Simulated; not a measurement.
## CaF₂: levels along high-symmetry lines

```xyz
3
Lattice="3.6088 0.0000 0.0000 -1.8044 3.1253 0.0000 0.0000 0.0000 5.0903" Properties=species:S:1:pos:R:3 pbc="T T T"
Ca    0.0000    0.0000    0.0000
F     0.0000    2.0836    0.9578
F     1.8044    1.0418    4.1325
```

Atoms are numbered in the order listed.

The conventional cell has a = 3.609 Å, b = 3.609 Å, c = 5.090 Å, α = 90.00°, β = 90.00°, γ = 120.00°. Ca (atom 1) is surrounded by 6 F at 2.29 Å. F (atom 2) is surrounded by 3 Ca at 2.29 Å.

The structure comes from a relaxation in the same program, started in the CdI2 type, and has space group P-3m1. Whether it is a known phase or the ground state wasn't checked.

Theory: DFT, PBE, all-electron LAPW, scalar-relativistic.

Sampling and basis: a Γ-centred 13×13×7 k mesh, Fermi–Dirac smearing of 0.05 eV, basis error target 1 meV/atom, no spin polarisation.

Points in fractions of the reciprocal vectors of this cell: Γ (0, 0, 0), M (0.5, 0, 0), K (0.333, 0.333, 0), A (0, 0, 0.5), L (0.5, 0, 0.5), H (0.333, 0.333, 0.5). The path joins them by straight lines in the order Γ–M–K–Γ–A–L–H–A–L; legs that retrace an earlier one aren't tabulated. Energies are in eV from the top of the valence band.

Q: Is there a gap, and where are the band edges?

A: 6.57 eV, indirect from the line K (0.333, 0.333, 0)–Γ to Γ (the direct gap is only 0.04 eV larger).

Q: List the levels between -5 and 5 eV at the symmetry points.

A: 
Γ: -1.34 (×2), -1.31, -0.20 (×2), -0.04
M: -1.59, -0.85, -0.76, -0.68, -0.31, -0.27
K: -1.29, -1.05 (×2), -0.36 (×2), -0.30
A: -1.33 (×2), -1.07, -0.41, -0.22 (×2)
L: -1.67, -0.98, -0.80, -0.64, -0.25, -0.09
H: -1.22, -1.17 (×2), -0.38, -0.25 (×2)

Kohn–Sham gaps of semilocal functionals usually fall short of measured ones.

Time and hardware: the run behind this (3 atoms in its input) took 34 s of wall time on one thread (processor not recorded). The program was a development build.
